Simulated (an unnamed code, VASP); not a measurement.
# Two plane-wave programs on GaPH2

Contents of INCAR:

```
  PREC = Accurate
  ENCUT = 520
  EDIFF = 1E-6
  ISMEAR = 0
  SIGMA = 0.02
  LREAL = F
  LASPH = T
  NELM = 100
  ALGO = Fast
  ISIF = 2
  LWAVE = F
  LCHARG = F
  LDIPOL = T
  IDIPOL = 3
  DIPOL = 0.5 0.5 0.501
  GGA = PE
  IVDW = 12
  NBANDS = 18
```

The input KPOINTS:

```
Automatic mesh
0
Gamma
  9 9 1
```

File POSCAR:

```
GaPH2
1.0
    3.8778670954      0.0000000000      0.0000000000
   -1.9389335477      3.3583314171      0.0000000000
    0.0000000000      0.0000000000     32.0000000000
Ga P H
1 1 2
Direct
    0.3333333333      0.6666666667      0.5123450979
    0.6666666667      0.3333333333      0.4878894289
    0.3333333333      0.6666666667      0.5609928565
    0.6666666667      0.3333333333      0.4434601167
```

Input for the unnamed code:

```yaml
crystal:
  lattice:
    - [3.8778670954, 0.0, 0.0]
    - [-1.9389335477, 3.3583314171, 0.0]
    - [0.0, 0.0, 32.0]
  atoms:
    - { symbol: Ga, position: [0.3333333333, 0.6666666667, 0.5123450979] }
    - { symbol: P, position: [0.6666666667, 0.3333333333, 0.4878894289] }
    - { symbol: H, position: [0.3333333333, 0.6666666667, 0.5609928565] }
    - { symbol: H, position: [0.6666666667, 0.3333333333, 0.4434601167] }
  periodic: [true, true, false]
basis:
  ecutwfc: 420
kpoints:
  mp_grid: { grid: [9, 9, 1] }
  band_path:
    path:
      - [0, 0, 0]
      - [0.5, 0, 0]
      - [0.333333333333, 0.333333333333, 0]
      - [0, 0, 0]
    npoints: 16
hamiltonian:
  xc: pbe
  dispersion: d3bj
scf:
  occupations: { method: gaussian, width: 0.02 }
output:
  forces: true
  stress: true
  eigenvalues: true
  populations: true
  dos: { projected: true, de: 0.02, nscf_kmesh: { grid: [18, 18, 1] } }
  bader: true
```

Alike in both runs: task single point; functional PBE; dispersion D3(BJ); k mesh 9 × 9 × 1; occupations gaussian, width 0.02 eV; no spin polarisation.

```csv
,VASP,unnamed code
version,VASP 6.6.1,unnamed code
potentials or method,"VASP PAW PBE potentials, release 64 (Ga_d, P, H)","scalar-relativistic, plane waves, PAW"
plane-wave cutoff (eV),520,420
valence electrons in the cell,20,20
```

```csv
,VASP,unnamed code,unnamed code less VASP
gap on the k mesh at the Fermi level (eV),2.48,2.49,+0.009
least direct gap on the mesh (eV),2.48,2.49,+0.009
rms of the force components (eV/Å),0.019,0.000,-0.0184
dispersion energy (meV/atom),-89.7,-89.7,+0.01
```

Atom by atom the forces differ by 0.018 eV/Å (rms over components).

Expect the measured gap to be larger: semilocal functionals such as PBE lack the derivative discontinuity.
